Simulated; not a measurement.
**Hf, A15: geometry optimisation**

These are results of DFT, revPBE, plane waves (420 eV) with PAW, scalar-relativistic, not measurements. The PAW files were generated under PBE, with cores re-solved for the functional.

k-point mesh 5×5×5, Fermi-Dirac smearing 0.1 eV, no spin polarisation. Cell and atoms relax.

Starting structure:

```
Hf
1.0
     5.63618    0.00000    0.00000
     0.00000    5.63618    0.00000
     0.00000    0.00000    5.63618
Hf
8
Direct
  0.00000 0.00000 0.00000
  0.50000 0.50000 0.50000
  0.25000 0.00000 0.50000
  0.75000 0.00000 0.50000
  0.50000 0.25000 0.00000
  0.50000 0.75000 0.00000
  0.00000 0.50000 0.25000
  0.00000 0.50000 0.75000
```

Problem. The pressure at the start is 3.0 GPa. By how much does the volume change?

Solution. From 22.38 to 23.10 Å³ per atom, 3.2 %. The final cell has a = 5.696 Å.

Problem. How much energy does the relaxation gain?

Solution. 6.6 meV per atom.

Time and hardware: the revPBE relaxation behind this (8 atoms in its input) needed 34 s (wall time) on 4 threads of Arm Neoverse N1, with a peak memory of 0.8 GiB. The host was shared with other jobs. The program was a development build.
